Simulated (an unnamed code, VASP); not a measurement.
ZnF2: VASP beside the unnamed code

```
CELL_PARAMETERS angstrom
0.00000 2.49265 2.49265
2.49265 0.00000 2.49265
2.49265 2.49265 0.00000
ATOMIC_POSITIONS crystal
Zn 0.00000 0.00000 0.00000
F 0.25000 0.25000 0.25000
F 0.75000 0.75000 0.75000
```

The cell was built by a generator and needn't be a form met in nature.

Alike in both runs: task single point; functional PBE; k mesh 6 × 6 × 6; no spin polarisation.

|  | VASP | unnamed code |
| --- | --- | --- |
| version | VASP 6.6.1 | unnamed code |
| potentials or method | VASP PAW PBE potentials, release 64 (Zn, F) | plane waves, PAW |
| plane-wave cutoff (eV) | 520 | 420 |
| occupations | gaussian, width 0.01 eV | fixed |
| valence electrons in the cell | 26 | 26 |

The unnamed code gave:

- gap on the k mesh at the Fermi level (eV): 3.58
- pressure (GPa): 7.3

Task: What did VASP give for the same quantities?

Result: gap on the k mesh at the Fermi level (eV): 3.53; pressure (GPa): 7.7.

A k mesh can miss the band edges.

Time and hardware:

- unnamed code: 0.6 s of wall time on 4 threads of an Intel Xeon Platinum 8259CL (Skylake/Cascade Lake), started by `dft run input.yaml --threads 4 --pin off --max-ram 3686MiB --backend cpu --events-out ev --progress --plain --runs-dir out`.

Each run was timed once on a host shared with other jobs, which can slow it. A run may also have computed things that aren't shown. The unnamed code was a development build. These times show the scale of the cost.
